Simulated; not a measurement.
Level of theory: DFT PBE, scalar-relativistic, plane waves, PAW, and for the lanthanide a 4f-in-core norm-conserving potential. Settings: cutoff 690 eV, Γ-centred meshes spaced at most about 0.3 Å⁻¹, and about 0.25 Å⁻¹ or finer for metals (2π included), Gaussian smearing. No spin polarisation.

These are static total energies at zero pressure.

**Question.** Order these relaxed structures of TbBe2H2 by energy, lowest first, with the energy over the lowest of them.
1. Space group I4/mmm (No. 139), tetragonal, a = 3.067 Å, c = 11.012 Å. Tb has 8 H at 2.39 Å, 4 Tb at 3.07 Å and 8 Be at 3.15 Å; Be is surrounded by 4 Be at 2.17 Å, 4 H at 2.33 Å, 4 Be at 3.07 Å and 4 Tb at 3.15 Å; H has 1 H at 1.99 Å, 4 Be at 2.33 Å and 4 Tb at 2.39 Å.
2. Space group I4/mmm (No. 139), tetragonal, a = 3.772 Å, c = 7.337 Å. Tb has 8 H at 2.63 Å, 2 Be at 2.66 Å and 8 Be at 2.85 Å; Be has 1 Be at 2.03 Å, 4 H at 2.06 Å, 1 Tb at 2.66 Å and 4 Tb at 2.85 Å; around H lie 4 Be at 2.06 Å, 4 Tb at 2.63 Å and 4 H at 2.67 Å.
3. Space group Cmmm (No. 65), orthorhombic, a = 4.407 Å, b = 6.777 Å, c = 3.970 Å. Tb is surrounded by 4 H at 2.26 Å and 8 Be at 2.83 Å; around Be lie 2 H at 1.69 Å, 2 Be at 2.20 Å, 4 H at 2.76–2.80 Å and 4 Tb at 2.83 Å; around H lie 2 Be at 1.69 Å, 2 H at 2.16–2.25 Å and 2 Tb at 2.26 Å.

**Answer.** 3 (0 meV/atom), 1 (136 meV/atom), 2 (217 meV/atom). Counting H atoms around Be and Tb (those within 1.25 times the shortest such distance or 1.15 times the sum of covalent radii, 1.27 where that leaves under three; the shortest distance is added where it exceeds 1.18 times the sum of covalent radii): cell 3 has Tb 4, Be 2; cell 1 has Tb 8, Be 4 from 2.3 Å; cell 2 has Tb 8, Be 4 from 2.1 Å. All come from invented guesses. The lowest form computed isn't among them: it has space group P-3m1 (No. 164), 10.4 Å³/atom and lies 0.38 eV/atom below the best shown. Even the lowest of the cells shown lies +0.16 eV/atom against the elements.

With hydrogen, zero-point motion can shift such differences by 10 meV/atom or more. Cells relaxed within their symmetry can be saddle points. Some types were kept out of the candidates beforehand, so the set may lack a known form.

The lanthanide is trivalent by construction, without f bands, f moments or other valences. The reference runs of the other elements, and any phases without the lanthanide, used 420 eV, which shifts energies against them by under 10 meV/atom. The lanthanide's reference is the lowest of its hcp, dhcp and fcc cells.
